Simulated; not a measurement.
# C9O2: the cost of one run

Computed with an electronic-structure code (DFT PBE, scalar-relativistic, plane waves, PAW, and further levels as typed in the inputs, unless a step's input says otherwise).

## Step 1: The starting structure

The structure is orthorhombic, space group Pmm2 (No. 25). Conventional cell: a = 2.522 Å, b = 2.522 Å, c = 24.104 Å, α = 90.00°, β = 90.00°, γ = 90.00°. Around O (site symmetry mm2) lie 2 C at 1.47 Å. Around C (site symmetry mm2) lie 2 O at 1.47 Å and 2 C at 1.54 Å. Around C (site symmetry mm2) lie 4 C at 1.54 Å. Only part of the 11 independent sites is listed.

As a file:

```xyz
44
Lattice="5.0445 0.0000 0.0000 0.0000 5.0445 0.0000 0.0000 0.0000 24.1040" Properties=species:S:1:pos:R:3 pbc="T T T"
O     0.0000    1.2611    7.5000
O     0.0000    3.7834    7.5000
O     2.5222    1.2611    7.5000
O     2.5222    3.7834    7.5000
C     0.0000    0.0000    8.2500
C     0.0000    2.5222    8.2500
C     2.5222    0.0000    8.2500
C     2.5222    2.5222    8.2500
C     1.2611    0.0000    9.1418
C     1.2611    2.5222    9.1418
C     3.7834    0.0000    9.1418
C     3.7834    2.5222    9.1418
C     1.2611    1.2611   10.0335
C     1.2611    3.7834   10.0335
C     3.7834    1.2611   10.0335
C     3.7834    3.7834   10.0335
C     0.0000    1.2611   10.9252
C     0.0000    3.7834   10.9252
C     2.5222    1.2611   10.9252
C     2.5222    3.7834   10.9252
C     0.0000    0.0000   11.8170
C     0.0000    2.5222   11.8170
C     2.5222    0.0000   11.8170
C     2.5222    2.5222   11.8170
C     1.2611    0.0000   12.7087
C     1.2611    2.5222   12.7087
C     3.7834    0.0000   12.7087
C     3.7834    2.5222   12.7087
C     1.2611    1.2611   13.6005
C     1.2611    3.7834   13.6005
C     3.7834    1.2611   13.6005
C     3.7834    3.7834   13.6005
C     0.0000    1.2611   14.4923
C     0.0000    3.7834   14.4923
C     2.5222    1.2611   14.4923
C     2.5222    3.7834   14.4923
C     0.0000    0.0000   15.3840
C     0.0000    2.5222   15.3840
C     2.5222    0.0000   15.3840
C     2.5222    2.5222   15.3840
O     0.0000    0.0000   16.6040
O     0.0000    2.5222   16.6040
O     2.5222    0.0000   16.6040
O     2.5222    2.5222   16.6040
```

## Step 2: Relaxing the atoms: C36O8 slab, no spin

The input, input.yaml:

```yaml
crystal:
  lattice:
    - [5.044499777, 0.0, 0.0]
    - [0.0, 5.044499777, 0.0]
    - [0.0, 0.0, 24.104]
  atoms:
    - { symbol: O, position: [0.0, 0.25, 0.3111516761] }
    - { symbol: O, position: [0.0, 0.75, 0.3111516761] }
    - { symbol: O, position: [0.5, 0.25, 0.3111516761] }
    - { symbol: O, position: [0.5, 0.75, 0.3111516761] }
    - { symbol: C, position: [0.0, 0.0, 0.3422668437] }
    - { symbol: C, position: [0.0, 0.5, 0.3422668437] }
    - { symbol: C, position: [0.5, 0.0, 0.3422668437] }
    - { symbol: C, position: [0.5, 0.5, 0.3422668437] }
    - { symbol: C, position: [0.25, 0.0, 0.379262778] }
    - { symbol: C, position: [0.25, 0.5, 0.379262778] }
    - { symbol: C, position: [0.75, 0.0, 0.379262778] }
    - { symbol: C, position: [0.75, 0.5, 0.379262778] }
    - { symbol: C, position: [0.25, 0.25, 0.4162587122] }
    - { symbol: C, position: [0.25, 0.75, 0.4162587122] }
    - { symbol: C, position: [0.75, 0.25, 0.4162587122] }
    - { symbol: C, position: [0.75, 0.75, 0.4162587122] }
    - { symbol: C, position: [0.0, 0.25, 0.4532546465] }
    - { symbol: C, position: [0.0, 0.75, 0.4532546465] }
    - { symbol: C, position: [0.5, 0.25, 0.4532546465] }
    - { symbol: C, position: [0.5, 0.75, 0.4532546465] }
    - { symbol: C, position: [0.0, 0.0, 0.4902505808] }
    - { symbol: C, position: [0.0, 0.5, 0.4902505808] }
    - { symbol: C, position: [0.5, 0.0, 0.4902505808] }
    - { symbol: C, position: [0.5, 0.5, 0.4902505808] }
    - { symbol: C, position: [0.25, 0.0, 0.5272465151] }
    - { symbol: C, position: [0.25, 0.5, 0.5272465151] }
    - { symbol: C, position: [0.75, 0.0, 0.5272465151] }
    - { symbol: C, position: [0.75, 0.5, 0.5272465151] }
    - { symbol: C, position: [0.25, 0.25, 0.5642424494] }
    - { symbol: C, position: [0.25, 0.75, 0.5642424494] }
    - { symbol: C, position: [0.75, 0.25, 0.5642424494] }
    - { symbol: C, position: [0.75, 0.75, 0.5642424494] }
    - { symbol: C, position: [0.0, 0.25, 0.6012383837] }
    - { symbol: C, position: [0.0, 0.75, 0.6012383837] }
    - { symbol: C, position: [0.5, 0.25, 0.6012383837] }
    - { symbol: C, position: [0.5, 0.75, 0.6012383837] }
    - { symbol: C, position: [0.0, 0.0, 0.638234318] }
    - { symbol: C, position: [0.0, 0.5, 0.638234318] }
    - { symbol: C, position: [0.5, 0.0, 0.638234318] }
    - { symbol: C, position: [0.5, 0.5, 0.638234318] }
    - { symbol: O, position: [0.0, 0.0, 0.6888483239] }
    - { symbol: O, position: [0.0, 0.5, 0.6888483239] }
    - { symbol: O, position: [0.5, 0.0, 0.6888483239] }
    - { symbol: O, position: [0.5, 0.5, 0.6888483239] }
scf:
  occupations: { method: gaussian, width: 0.05 }
output:
  forces: true
  stress: false
  write_density: true
  write_potential: true
  elf: true
  volumetric_format: npy
kpoints:
  mp_grid: { grid: [4, 4, 1] }
efield:
  axis: 3
  dipole_correction: true
hamiltonian:
  xc: pbe
relax:
  f_tol: 0.03
  max_steps: 120
```

Started as:

```bash
$ dft run input.yaml --threads 8 --pin off --max-ram 23552MiB --backend cpu --events-out ev --progress --plain --runs-dir out
```

**Question.** How long does this run take on 8 threads of Intel Xeon at 2.70GHz, shared host, and how much memory does it need?

About 48 s, with a peak of 3.4 GiB.
